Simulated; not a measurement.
Working through a comparison of enthalpies under pressure of two structures of SnTe3

With the program through its Python package.

Notebook, run cell by cell (the value of a cell's last expression is shown):

**Cell 1**
```python
import dft as az
import numpy as np

CUTOFF = 510
SCF_TOL = 1e-08
KSPACING = 0.4
FILLING = "cold"
SIGMA = 0.02
```

**Cell 2**
```python
def fe3al(a_site, b_site, a):
    return (
        az.Lattice.fcc(a)
        .space_group(225)
        .atom(a_site, (0, 0, 0))
        .atom(b_site, (0.5, 0.5, 0.5))
        .atom(b_site, (0.25, 0.25, 0.25))
        .primitive()
    )
```

**Cell 3**
```python
def reo3(A, B, a):
    return (
        az.Lattice.cubic(a)
        .space_group(221)
        .atom(A, (0, 0, 0))
        .atom(B, (0.5, 0, 0))
    )
```

**Cell 4**
```python
def solve(name, crystal, pressure=0.0):
    calc = (
        crystal.calculation()
        .basis(CUTOFF)
        .scf(tolerance=SCF_TOL)
        .kpoints(spacing=KSPACING)
        .occupations(FILLING, width=SIGMA)
    )
    calc = calc.relax(force_tolerance=0.02, cell=True, pressure=pressure)
    return calc.run()
```

**Cell 5**
```python
def volume_per_atom(outcome):
    return abs(np.linalg.det(outcome.lattice.cell_ang)) / len(outcome.lattice.sites)
```

**Cell 6**
```python
phases = {}
phases["Fe3Al"] = fe3al("Sn", "Te", 7.72)
phases["ReO3"] = reo3("Sn", "Te", 5.31)

pressures = [0, 20, 40, 60]
enthalpy, volume = {name: [] for name in phases}, {name: [] for name in phases}
for p in pressures:
    for name, crystal in phases.items():
        o = solve(name, crystal, pressure=p)
        volume[name].append(volume_per_atom(o))
        enthalpy[name].append(o.report["energy_sigma0_ev"] / len(o.lattice.sites) + p * volume[name][-1] / 160.21766)
gap = np.array(enthalpy["ReO3"]) - np.array(enthalpy["Fe3Al"])
rows = [(p, va, vb, 1000 * d) for p, va, vb, d in zip(pressures, volume["Fe3Al"], volume["ReO3"], gap)]
print("| P (GPa) | V Fe3Al (A^3/atom) | V ReO3 (A^3/atom) | H(ReO3) - H(Fe3Al) (meV/atom) |")
print("| --- | --- | --- | --- |")
for row in rows:
    print(f"| {row[0]:d} | {row[1]:.3f} | {row[2]:.3f} | {row[3]:+.1f} |")
crossings = [p0 - g0 * (p1 - p0) / (g1 - g0) for p0, p1, g0, g1 in zip(pressures, pressures[1:], gap, gap[1:]) if g0 * g1 < 0]
print("crossing near", [round(float(p), 1) for p in crossings], "GPa") if crossings else print("no crossing in this range")
```
Output:
```text
DeckWarning: relax.cell: scf.convergence.dr2_threshold = 1e-8 eV is looser than the 4e-10 eV advised for a relaxation that steers and ends on the stress (1e-10 eV for each atom of the cell: 4). What an SCF threshold leaves in a stress goes as its square root, and in the free energy as the threshold itself, and one [...]
| P (GPa) | V Fe3Al (A^3/atom) | V ReO3 (A^3/atom) | H(ReO3) - H(Fe3Al) (meV/atom) |
| --- | --- | --- | --- |
| 0 | 28.847 | 48.995 | +382.8 |
| 20 | 23.005 | 34.242 | +2143.7 |
| 40 | 20.465 | 29.583 | +3397.3 |
| 60 | 18.802 | 26.846 | +4461.9 |
no crossing in this range
```

At a fixed pressure a relaxation lowers the enthalpy F + PV, while F alone can rise. For the metals among these phases the mesh is modest: differences between phases can be off by up to 40 meV an atom. No functional is typed, so the default, PBE, holds. Warnings are shown shortened and without file and line. Only these two structures are compared, at zero temperature and with their symmetry kept; either may be hypothetical, and another phase may be lower than both. Differences under about 40 meV an atom lie within the error of mesh and functional. The cells are prototypes set up for this calculation and needn't exist. The whole script took 110 s on 1 thread of Arm Neoverse V1, on a shared host, peak memory 0.54 GiB.

(Lines on the test bed's own set-up are left out of the output.)
